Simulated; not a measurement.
Trial structures of Tl2B: starts and ends

The calculation used DFT PBE, scalar-relativistic, plane waves, PAW. Settings: cutoff 420 eV, Γ-centred meshes spaced at most about 0.3 Å⁻¹, and about 0.25 Å⁻¹ or finer for metals (2π included), Gaussian smearing. No spin polarisation in the final relaxations.

Each guess was relaxed in cell and atoms at zero pressure, within the symmetry of its start. These are static total energies at zero pressure. Coordination counts B atoms around Tl (those within 1.25 times the shortest such distance or 1.15 times the sum of covalent radii, 1.27 where that leaves under three; the shortest distance is added where it exceeds 1.18 times the sum of covalent radii).

| guess | made from | start group | V start (Å³/atom) | end group | V end (Å³/atom) | coordination at the end | gap on mesh (eV) | E over the lowest end (meV/atom) |
| --- | --- | --- | --- | --- | --- | --- | --- | --- |
| 1 | TbH2 type | Fm-3m | 20.6 | Fm-3m (anti-fluorite) | 23.2 | Tl 4 from 2.8 Å | 0 | 222 |
| 2 | random cell | P6/mmm | 29.8 | ? | ? | ? | ? | ? |
| 3 | Ho2C type | R-3m | 25.9 | R-3m (anti-cadmium chloride) | 23.4 | Tl 3 | 0 | 140 |
| 4 | VS2 type | P6_3/mmc | 32.1 | P6_3/mmc | 24.0 | Tl 3 | 0 | 108 |
| 5 | random cell | P-43m | 29.2 | Pn-3m (cuprite) | 24.5 | Tl 2 | 0 | 0 |

Guess 2 as it starts:

```cif
data_structure
_symmetry_space_group_name_H-M 'P6/mmm'
_symmetry_Int_Tables_number 191
_cell_length_a 3.7889
_cell_length_b 3.7889
_cell_length_c 7.1880
_cell_angle_alpha 90.000
_cell_angle_beta 90.000
_cell_angle_gamma 120.000
_cell_volume 89.36
loop_
_atom_site_label
_atom_site_type_symbol
_atom_site_symmetry_multiplicity
_atom_site_Wyckoff_symbol
_atom_site_fract_x
_atom_site_fract_y
_atom_site_fract_z
_atom_site_occupancy
Tl1 Tl 2 e 0.00000 0.00000 0.78047 1
B1 B 1 b 0.00000 0.00000 0.50000 1
```

Question: Predict the end of this guess and its energy over the lowest end.

Answer: It ends in space group P6/mmm (No. 191), with a = 3.312 Å, c = 7.998 Å, 25.3 Å³/atom and no gap. It lies 0.46 eV/atom over the lowest end, above guess 1 and so the highest of the set. Counting B atoms around Tl, this end has Tl 1 and the lowest (guess 5) has Tl 2.

```cif
data_structure
_symmetry_space_group_name_H-M 'P6/mmm'
_symmetry_Int_Tables_number 191
_cell_length_a 3.3118
_cell_length_b 3.3118
_cell_length_c 7.9976
_cell_angle_alpha 90.000
_cell_angle_beta 90.000
_cell_angle_gamma 120.000
_cell_volume 75.97
loop_
_atom_site_label
_atom_site_type_symbol
_atom_site_symmetry_multiplicity
_atom_site_Wyckoff_symbol
_atom_site_fract_x
_atom_site_fract_y
_atom_site_fract_z
_atom_site_occupancy
Tl1 Tl 2 e 0.00000 0.00000 0.79759 1
B1 B 1 b 0.00000 0.00000 0.50000 1
```

The zero of energy is the elements' standard structures at the same level; no fitted shifts are applied.

Question: Is the lowest end bound against the elements?

Answer: No: its formation energy is +0.84 eV/atom. A positive value: parting into the elements would lower its energy.

Spin–orbit coupling, which can matter for Tl, is left out. A magnetic state wasn't ruled out in cells without spin, among them R-3m, Fm-3m, P6/mmm. Cells relaxed within their symmetry can be saddle points. A lower structure may well exist outside this small set. Some structure types and database cells were kept out of the candidates from the start, so a known form may be missing.

Cost: 5 of the runs behind this (PBE cell relaxation; inputs of 3 to 6 atoms) needed 9.7 to 48 s of wall time each (median 16 s), on one thread of Intel Xeon 6975P-C (Granite Rapids). Launch command: `dft run input.yaml --threads 1 --pin off --max-ram 2560MiB --backend cpu --events-out ev --progress --plain --runs-dir out`. The hosts were shared with other jobs. The program was a development build.
